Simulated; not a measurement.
# RuS2: what the functional changes, part 2 of 2

Aim: hold the geometry of RuS2 and change the functional (LDA, PBEsol, r²SCAN), with LAPW and PAW, to see how pressure and electronic structure move. Some runs scale the volume too.

Several functionals; a cell built from a prototype (CdI2 type), not taken from measurement. Earlier steps stand in the parts before.

### 7 PBEsol, PAW

Input file input.yaml:

```yaml
crystal:
  lattice:
    - [3.4427884332, 0.0, 0.0]
    - [-1.7213942166, 2.981542243, 0.0]
    - [0.0, 0.0, 5.1133983325]
  atoms:
    - { symbol: Ru, position: [0.0, 0.0, 0.0] }
    - { symbol: S, position: [0.3333333333, 0.6666666667, 0.2536057355] }
    - { symbol: S, position: [0.6666666667, 0.3333333333, 0.7463942645] }
kpoints:
  mp_grid: { grid: [12, 12, 7] }
  band_path:
    path:
      - [0.0, 0.0, 0.0]
      - [0.5, 0.0, 0.0]
      - [0.3333333333, 0.3333333333, 0.0]
      - [0.0, 0.0, 0.0]
      - [0.0, 0.0, 0.5]
      - [0.5, 0.0, 0.5]
      - [0.3333333333, 0.3333333333, 0.5]
      - [0.0, 0.0, 0.5]
      - [0.5, 0.0, 0.5]
    npoints: 5
scf:
  occupations: { method: fermi_dirac, width: 0.05 }
hamiltonian:
  xc: pbesol
  pseudopotentials: { kind: paw }
output:
  forces: true
  stress: true
  eigenvalues: true
  efg: { contact_densities: true }
  write_density: true
  write_potential: true
  elf: true
  volumetric_format: npy
```

Run with:

```
$ dft run input.yaml --threads 1 --pin off --max-ram 4096MiB --backend cpu --events-out ev --progress --plain --runs-dir out
```

The program printed:

```text
Ru: output.efg is read without spin–orbit coupling, which moves field gradients at and beside such atoms by some per cent and up to a factor of two; PAW files take it under magnetization.noncollinear and magnetization.spin_orbit
Engine: dft
Pseudopotentials: kind: paw
Pseudopotential: Ru, paw, valence charge 16, recommended cutoff 420 eV (normal)
Pseudopotential: S, paw, valence charge 6, recommended cutoff 420 eV (normal)
Functional definition: PBEsol
  exchange = pbesol_x
  correlation = pbesol_c
Crystal: 3 atoms, lattice volume = 52.488 Å³
Basis set: ecut = 420 eV, 1037 PW (Γ), exchange–correlation on 48×48×72 points (8 copies of the dense FFT grid, shifted against one another)
Bands: 18, of which v1, the nominal top of the filled ones, is band 14 counted from 1 (13 counted from 0)
Symmetry: 12 space group operations
Space group: P-3m1 (ITA 164), of the structure as read, at distance tolerance 3.7e-5 Å
k-points: 112 of 1008
Non-local potential: Ru, projectors of the file, l = 0: 3, l = 1: 2, l = 2: 2, l = 3: 1
Non-local potential: S, projectors of the file, l = 0: 2, l = 1: 2, l = 2: 2
PAW form: soft (Blöchl's): semilocal exchange-correlation on the pseudo side does not see the compensation charge
PAW frozen core: Ru, regenerated for the run's functional, and the local potential with it (the file was generated under x = pbe(κ = 0.804, μ = 0.2195149727645171), c = pbe(β = 0.06672455060314922))
PAW frozen core: S, regenerated for the run's functional, and the local potential with it (the file was generated under x = pbe(κ = 0.804, μ = 0.2195149727645171), c = pbe(β = 0.06672455060314922))
PAW one-centre angular grid: Ru, 590 points (default); XC on 64 Gauss nodes
PAW one-centre angular grid: S, 110 points (default); XC on 64 Gauss nodes
Initial density: superposition of atomic densities (neutral atoms: chi_scale 0, normalization atom), corrected by the library's trained network
Initial wavefunctions: pseudopotential atomic-orbital guess
Functional: x = pbesol(κ = 0.804, μ = 0.12345679012345678), c = pbesol(β = 0.046)
SCF iter   1: F=—  HF=-7587.024980 eV  |F-HF|=—  |Δ(HF+E_count)|=         —  Δρ=6.86e-3  dr2=5.10e-2  ethr=1.77e-3  ⟨swp⟩=5.2  Hψ=10207  notcnv=0
preconditioner: auto → Kerker (q_TF=auto, 2.457 Å⁻¹)  [metal: Δε(μ)=0.005 eV  Ē_g=8.248 eV  σ=0.050 eV  W_gap=0.02  n_scr=20 (ndim 8)  ℏωp=22.9 eV  f_vac=0.007  D(μ)=4.56/eV (n_scr^D=54)]
SCF iter   2: F=—  HF=-7587.020018 eV  |F-HF|=—  |Δ(HF+E_count)|=   4.96e-3  Δρ=4.09e-3  dr2=1.96e-2  ethr=1.82e-4  ⟨swp⟩=1.0  Hψ=2912  notcnv=0
SCF iter   3: F=—  HF=-7587.017023 eV  |F-HF|=—  |Δ(HF+E_count)|=   2.99e-3  Δρ=5.53e-4  dr2=9.88e-5  ethr=7.01e-5  ⟨swp⟩=2.4  Hψ=3172  notcnv=0
SCF iter   4: F=—  HF=-7587.017051 eV  |F-HF|=—  |Δ(HF+E_count)|=   2.78e-5  Δρ=1.54e-4  dr2=2.17e-5  ethr=3.53e-7  ⟨swp⟩=2.4  Hψ=3213  notcnv=0
SCF iter   5: F=—  HF=-7587.017052 eV  |F-HF|=—  |Δ(HF+E_count)|=   1.13e-6  Δρ=4.84e-5  dr2=1.36e-6  ethr=7.75e-8  ⟨swp⟩=2.1  Hψ=2791  notcnv=0
SCF iter   6: F=—  HF=-7587.017053 eV  |F-HF|=—  |Δ(HF+E_count)|=   1.91e-7  Δρ=1.22e-5  dr2=1.02e-7  ethr=3.57e-10  ⟨swp⟩=10.5  Hψ=15295  notcnv=0
SCF iter   7: F=-7587.017053 eV  HF=-7587.017053 eV  |F-HF|=3.27e-10  |Δ(HF+E_count)|=   1.23e-8  Δρ=3.27e-6  dr2=5.55e-9  ethr=3.57e-10  ⟨swp⟩=7.7  Hψ=11975  notcnv=0
SCF 1 converged in 7 iterations: F = -7587.017053 eV  dr2 = 5.55e-9
NSCF: frozen V_eff on 41 k-points
SCF converged after 7 iterations
Free energy (F): -7587.017053 eV
Harris-Foulkes:  -7587.017053 eV  (|F-HF|=3.27e-10)
Internal energy: -7586.979829 eV  (E = F + TS)
E sigma→0 (E₀):  -7586.998441 eV
Entropy (-TS):   -0.037224 eV (-12.408 meV/atom)
Fermi energy:    10.422729 eV
--- Per-component energies (eV) ---
  E_band       = -209.366955
  E_kinetic    = 725.333251
  E_local      = -2578.441017  (includes V_loc(G=0)·N_el)
  E_nonlocal   = 403.792338
  E_hartree    = 942.073939
  E_xc         = -379.953951
  E_vxc        = -411.171854  (∫ρ·V_xc dr)
  E_paw        = -4568.215256  (= ΣΔE_a)
  E_vpaw       = -233.026444  (= ΣTr[D̂ρ^β])
  E_aug_tail   = -0.000197  (compensation charges beyond the density's cutoff)
  E_ewald      = -2131.946131
  E_core_change = 0.377195  (= ΣΔE_core)
  E_smearing   = -0.037224  (= −TS)
  E_closure    = 0.000000  (closes the sum)
  Σ components = -7587.017053   (vs F -7587.017053, Δ=0.00e0)
--- Forces (eV/Å), atoms counted from 1 ---
  atom   1  Ru    -0.00000000     0.00000000     0.00000000
  atom   2  S      0.00000000     0.00000000    -0.23468529
  atom   3  S      0.00000000    -0.00000000     0.23468529
  max |Σ_I F_I| component: 4.63e-18 eV/Å
--- Stress (GPa, compression-positive) ---
       -5.487050      -0.000000       0.000000
       -0.000000      -5.487050       0.000000
       -0.000000      -0.000000      -5.176869
  P = ⅓ Tr σ = -5.3837 GPa (-53.837 kbar)
--- PAW observables at the nuclei: V_zz in 10²¹ V/m², potentials from the cell's mean, atoms counted from 1 ---
  atom   1  Ru V_zz =    -0.833814   η = 0.0000   by run symmetry: allowed
            electrostatic potential = -6791.642344 V   contact ρ = 718361.813491 e/Å³
  atom   2  S  V_zz =    -0.968902   η = 0.0000   by run symmetry: allowed
            electrostatic potential = -1635.852617 V   contact ρ = 19704.887488 e/Å³
  atom   3  S  V_zz =    -0.968902   η = 0.0000   by run symmetry: allowed
            electrostatic potential = -1635.852617 V   contact ρ = 19704.887488 e/Å³
--- Band table (eV; the first three rows and the last of 112) ---
  k-point 0: bands = ["-62.1484", "-32.2054", "-32.1621", "-32.1621", "-4.1684", "-1.6343", "4.0420", "5.5544", "5.5544", "8.7234", "8.7234", "9.9902", "10.0617", "10.0617", "10.8278", "13.3331", "13.3331", "15.6868"]
  k-point 1: bands = ["-62.1484", "-32.2054", "-32.1621", "-32.1621", "-4.0921", "-1.8103", "4.3160", "5.5640", "5.5640", "8.7158", "8.7158", "9.6168", "9.9909", "9.9909", "10.8754", "13.4640", "13.4640", "15.8188"]
  k-point 2: bands = ["-62.1484", "-32.2055", "-32.1621", "-32.1621", "-3.8781", "-2.2263", "5.0113", "5.5861", "5.5861", "8.7004", "8.7004", "8.7763", "9.8412", "9.8412", "10.9162", "13.7608", "13.7608", "16.2035"]
  k-point 111: bands = ["-62.1433", "-32.2133", "-32.2133", "-32.1923", "-2.0995", "-2.0995", "4.9803", "4.9803", "5.8643", "7.0126", "7.2830", "7.2830", "9.3325", "10.2636", "10.2636", "13.6169", "13.6169", "18.6060"]
```

Wall time 6.6 s (1 thread of Intel Xeon Platinum 8488C (Sapphire Rapids), shared host); peak memory 0.49 GiB.

This run gives: pressure -5.38 GPa; no gap; largest force 0.235 eV/Å; Vzz Ru1 -0.83 (η = 0.00), S2 -0.97 (η = 0.00) (10²¹ V/m²).

### 8 r²SCAN, LAPW

input.yaml, as its differences from that of step 7:

```diff
@@ -26,4 +26,4 @@
 hamiltonian:
-  xc: pbesol
-  pseudopotentials: { kind: paw }
+  xc: r2scan
+  pseudopotentials: { kind: all_electron, lapw: { basis_error: 0.001 } }
 output:
@@ -32,6 +32 @@
   eigenvalues: true
-  efg: { contact_densities: true }
-  write_density: true
-  write_potential: true
-  elf: true
-  volumetric_format: npy
```

Run with:

```
$ dft run input.yaml --threads 1 --pin off --max-ram 4096MiB --backend cpu --events-out ev --progress --plain --runs-dir out
```

The program printed, shortened:

```text
LAPW: plane waves up to 8.543 Å⁻¹, error target 1.0e-3 eV per atom; small_component_spin mean_spin; S in spheres of 1.042 Å, 14 of its electrons in bands, Dirac shells []; Ru in spheres of 1.332 Å, 26 of its electrons in bands, Dirac shells []
[...]
[... 3 set-up lines as earlier in the session ...]
Functional definition: r2SCAN
[...]
Crystal: 3 atoms, lattice volume = 52.488 Å³
Basis set: ecut = 278.04504972075625 eV, 577 PW (Γ), exchange–correlation at level 3
Bands: 33, of which v1, the nominal top of the filled ones, is band 27 counted from 1 (26 counted from 0)
[... 2 set-up lines as earlier in the session ...]
k-points: 112 of 1008
[...]
the basis was enlarged: its passes take 9.5 MiB over the memory plan, 1 of 1 planned eigensolver slots
[...]
SCF iter   8: F=-145047.036143 eV  HF=-145047.036143 eV  |F-HF|=4.78e-8  |Δ(HF+E_count)|=   4.75e-8  Δρ=9.86e-6  dr2=5.57e-8  dr2_τ=3.00e-8  ethr=1.64e-9  ⟨swp⟩=3.0  Hψ=11247  notcnv=0
[...]
NSCF: frozen V_eff on 41 k-points
SCF converged after 8 iterations
Free energy (F): -145047.036143 eV
[...]
E sigma→0 (E₀):  -145047.018203 eV
Entropy (-TS):   -0.035880 eV (-11.960 meV/atom)
Fermi energy:    11.533155 eV
[...]
--- Forces (eV/Å), atoms counted from 1 ---
  atom   1  Ru     0.00000000     0.00000000     0.00000000
  atom   2  S     -0.00000000     0.00000000    -0.12328821
  atom   3  S      0.00000000    -0.00000000     0.12328821
[...]
--- Stress (GPa, compression-positive) ---
       -1.836793      -0.000000       0.000000
       -0.000000      -1.836793       0.000000
        0.000000       0.000000      -1.364230
  P = ⅓ Tr σ = -1.6793 GPa (-16.793 kbar)
--- Band table (eV; the first three rows and the last of 112) ---
[...]
```

Wall time 40 s (1 thread of Intel Xeon Platinum 8488C (Sapphire Rapids), shared host); peak memory 0.76 GiB.

In short: pressure -1.68 GPa; no gap; largest force 0.123 eV/Å.

### 9 r²SCAN, PAW

input.yaml, as its differences from that of step 8:

```diff
@@ -27,3 +27,3 @@
   xc: r2scan
-  pseudopotentials: { kind: all_electron, lapw: { basis_error: 0.001 } }
+  pseudopotentials: { kind: paw }
 output:
@@ -32 +32,2 @@
   eigenvalues: true
+  efg: { contact_densities: true }
```

Run with:

```
$ dft run input.yaml --threads 1 --pin off --max-ram 4096MiB --backend cpu --events-out ev --progress --plain --runs-dir out
```

The program printed:

```text
Ru: output.efg is read without spin–orbit coupling, which moves field gradients at and beside such atoms by some per cent and up to a factor of two; PAW files take it under magnetization.noncollinear and magnetization.spin_orbit
[... 2 set-up lines as earlier in the session ...]
Pseudopotential: Ru, paw, valence charge 16, recommended cutoff 500 eV (meta_gga)
Pseudopotential: S, paw, valence charge 6, recommended cutoff 500 eV (meta_gga)
[... 1 set-up line as earlier in the session ...]
  parameter k0 = 0.174
  parameter k1 = 0.065
  parameter a1 = 4.9479
  exchange = r2scan_x(k0 = k0, k1 = k1, a1 = a1)
  correlation = r2scan_c
Crystal: 3 atoms, lattice volume = 52.488 Å³
Basis set: ecut = 500 eV, 1351 PW (Γ), exchange–correlation on 108×108×160 points (64 copies of the dense FFT grid, shifted against one another)
Bands: 18, of which v1, the nominal top of the filled ones, is band 14 counted from 1 (13 counted from 0)
[... 2 set-up lines as earlier in the session ...]
k-points: 112 of 1008
[... 3 set-up lines as earlier in the session ...]
PAW frozen core: Ru, regenerated for the run's functional (the file was generated under x = pbe(κ = 0.804, μ = 0.2195149727645171), c = pbe(β = 0.06672455060314922))
PAW frozen core: S, regenerated for the run's functional (the file was generated under x = pbe(κ = 0.804, μ = 0.2195149727645171), c = pbe(β = 0.06672455060314922))
PAW one-centre angular grid: Ru, 590 points (default); XC on 160 Gauss nodes
PAW one-centre angular grid: S, 302 points (default); XC on 160 Gauss nodes
[... 2 set-up lines as earlier in the session ...]
Functional: x = r2scan, c = r2scan; τ floored in thin density (d = 2e-4 eV/Å³)
SCF iter   1: F=—  HF=-7703.083858 eV  |F-HF|=—  |Δ(HF+E_count)|=         —  Δρ=7.39e-3  dr2=1.57e-2  dr2_τ=5.04e-2  ethr=1.77e-3  ⟨swp⟩=5.4  Hψ=10305  notcnv=0
preconditioner: auto → Kerker (q_TF=auto, 2.457 Å⁻¹)  [metal: Δε(μ)=0.001 eV  Ē_g=8.715 eV  σ=0.050 eV  W_gap=0.01  n_scr=20 (ndim 8)  ℏωp=22.9 eV  f_vac=0.007  D(μ)=4.45/eV (n_scr^D=54)]
SCF iter   2: F=—  HF=-7703.119298 eV  |F-HF|=—  |Δ(HF+E_count)|=   3.54e-2  Δρ=4.57e-3  dr2=3.89e-3  dr2_τ=4.43e-4  ethr=5.59e-5  ⟨swp⟩=2.0  Hψ=4588  notcnv=0
SCF iter   3: F=—  HF=-7703.119747 eV  |F-HF|=—  |Δ(HF+E_count)|=   4.49e-4  Δρ=1.91e-3  dr2=1.59e-3  dr2_τ=1.95e-4  ethr=1.39e-5  ⟨swp⟩=2.8  Hψ=3524  notcnv=0
SCF iter   4: F=—  HF=-7703.119827 eV  |F-HF|=—  |Δ(HF+E_count)|=   7.97e-5  Δρ=3.73e-4  dr2=8.94e-5  dr2_τ=9.95e-6  ethr=5.70e-6  ⟨swp⟩=2.0  Hψ=2903  notcnv=0
SCF iter   5: F=—  HF=-7703.119836 eV  |F-HF|=—  |Δ(HF+E_count)|=   8.78e-6  Δρ=1.20e-4  dr2=8.64e-6  dr2_τ=4.56e-7  ethr=3.19e-7  ⟨swp⟩=1.1  Hψ=2058  notcnv=0
SCF iter   6: F=—  HF=-7703.119838 eV  |F-HF|=—  |Δ(HF+E_count)|=   2.06e-6  Δρ=3.47e-5  dr2=8.92e-7  dr2_τ=1.86e-8  ethr=3.09e-8  ⟨swp⟩=2.3  Hψ=3531  notcnv=0
SCF iter   7: F=-7703.119838 eV  HF=-7703.119838 eV  |F-HF|=2.82e-11  |Δ(HF+E_count)|=   1.76e-7  Δρ=7.37e-6  dr2=4.24e-8  dr2_τ=1.18e-9  ethr=3.57e-10  ⟨swp⟩=3.0  Hψ=8738  notcnv=0
SCF 1 converged in 7 iterations: F = -7703.119838 eV  dr2 = 4.24e-8
NSCF: frozen V_eff on 41 k-points
SCF converged after 7 iterations
Free energy (F): -7703.119838 eV
Harris-Foulkes:  -7703.119838 eV  (|F-HF|=2.82e-11)
Internal energy: -7703.083989 eV  (E = F + TS)
E sigma→0 (E₀):  -7703.101913 eV
Entropy (-TS):   -0.035849 eV (-11.950 meV/atom)
Fermi energy:    10.308844 eV
--- Per-component energies (eV) ---
  E_band       = -228.764644
  E_kinetic    = 725.866795
  E_local      = -2576.062804  (includes V_loc(G=0)·N_el)
  E_nonlocal   = 401.316664
  E_hartree    = 942.565793
  E_xc         = -365.944287
  E_vxc        = -453.101237  (∫ρ·V_xc dr)
  E_paw        = -4698.349629  (= ΣΔE_a)
  E_vpaw       = -239.236454  (= ΣTr[D̂ρ^β])
  E_aug_tail   = 0.000098  (compensation charges beyond the density's cutoff)
  E_vtau       = 27.317793  (kinetic-family band-sum trace: ∫τ·v_τ [+ j·A + Jᵃ·Aᵃ] dr)
  E_ewald      = -2131.946131
  E_core_change = -0.530489  (= ΣΔE_core)
  E_smearing   = -0.035849  (= −TS)
  E_closure    = 0.000000  (closes the sum)
  Σ components = -7703.119838   (vs F -7703.119838, Δ=0.00e0)
--- Forces (eV/Å), atoms counted from 1 ---
  atom   1  Ru    -0.00000000     0.00000000     0.00000000
  atom   2  S      0.00000000     0.00000000    -0.12299506
  atom   3  S     -0.00000000    -0.00000000     0.12299506
  max |Σ_I F_I| component: 5.24e-31 eV/Å
--- Stress (GPa, compression-positive) ---
       -1.841901      -0.000000       0.000000
       -0.000000      -1.841901       0.000000
        0.000000       0.000000      -1.391665
  P = ⅓ Tr σ = -1.6918 GPa (-16.918 kbar)
--- PAW observables at the nuclei: V_zz in 10²¹ V/m², potentials from the cell's mean, atoms counted from 1 ---
  atom   1  Ru V_zz =    -1.091978   η = 0.0000   by run symmetry: allowed
            electrostatic potential = -6791.273093 V   contact ρ = 718977.416021 e/Å³
  atom   2  S  V_zz =    -0.955234   η = 0.0000   by run symmetry: allowed
            electrostatic potential = -1635.607811 V   contact ρ = 19742.031071 e/Å³
  atom   3  S  V_zz =    -0.955234   η = 0.0000   by run symmetry: allowed
            electrostatic potential = -1635.607811 V   contact ρ = 19742.031071 e/Å³
--- Band table (eV; the first three rows and the last of 112) ---
  k-point 0: bands = ["-64.4677", "-33.7110", "-33.6776", "-33.6776", "-4.8908", "-2.3047", "3.7872", "5.3072", "5.3072", "8.5868", "8.5868", "9.8848", "9.9119", "9.9119", "10.7234", "13.4482", "13.4482", "16.2615"]
  k-point 1: bands = ["-64.4676", "-33.7110", "-33.6776", "-33.6776", "-4.8120", "-2.4818", "4.0651", "5.3179", "5.3179", "8.5792", "8.5792", "9.4961", "9.8392", "9.8392", "10.7974", "13.5822", "13.5822", "16.3962"]
  k-point 2: bands = ["-64.4676", "-33.7111", "-33.6776", "-33.6776", "-4.5910", "-2.9033", "4.7724", "5.3424", "5.3424", "8.5633", "8.5633", "8.6409", "9.6852", "9.6852", "10.8676", "13.8859", "13.8859", "16.7854"]
  k-point 111: bands = ["-64.4622", "-33.7319", "-33.7319", "-33.6966", "-2.7915", "-2.7915", "4.7657", "4.7657", "5.6387", "6.8311", "7.1048", "7.1048", "9.1902", "10.1413", "10.1413", "13.7806", "13.7806", "19.1642"]
```

Wall time 11 s (1 thread of Intel Xeon Platinum 8488C (Sapphire Rapids), shared host); peak memory 0.61 GiB.

Result: pressure -1.69 GPa; no gap; largest force 0.123 eV/Å; Vzz Ru1 -1.09 (η = 0.00), S2 -0.96 (η = 0.00) (10²¹ V/m²).

### 10 Comparison

```
                     run  pressure (GPa)  largest force (eV/Å)  Vzz Ru1 (10²¹ V/m²)  Vzz S2 (10²¹ V/m²)  SCF cycles, all passes
               LDA, LAPW           -8.13                 0.390                    –                   –                       8
                LDA, PAW           -8.18                 0.394                -0.88               -0.99                       7
LDA, LAPW, volume × 1.04          -12.45                 0.842                    –                   –                       8
 LDA, PAW, volume × 1.04          -12.49                 0.845                -0.72               -1.03                       7
            PBEsol, LAPW           -5.37                 0.234                    –                   –                       8
             PBEsol, PAW           -5.38                 0.235                -0.83               -0.97                       7
            r²SCAN, LAPW           -1.68                 0.123                    –                   –                       8
             r²SCAN, PAW           -1.69                 0.123                -1.09               -0.96                       7
```

### 11 Results

What follows sums up all 2 parts.

| quantity | value |
| --- | --- |
| pressure, LDA (LAPW) | -8.13 GPa |
| pressure, PBEsol (LAPW) | -5.37 GPa |
| pressure, r²SCAN (LAPW) | -1.68 GPa |
| pressure, LDA, LAPW, volume × 1.04 | -12.45 GPa |

What this shows: LAPW pressures run LDA (-8.1 GPa) < PBEsol (-5.4 GPa) < r²SCAN (-1.7 GPa); a lower pressure means a smaller equilibrium volume. Over the pairs set side by side here (LDA, LDA, PBEsol, r²SCAN), PAW stays within 0.05 GPa of LAPW.
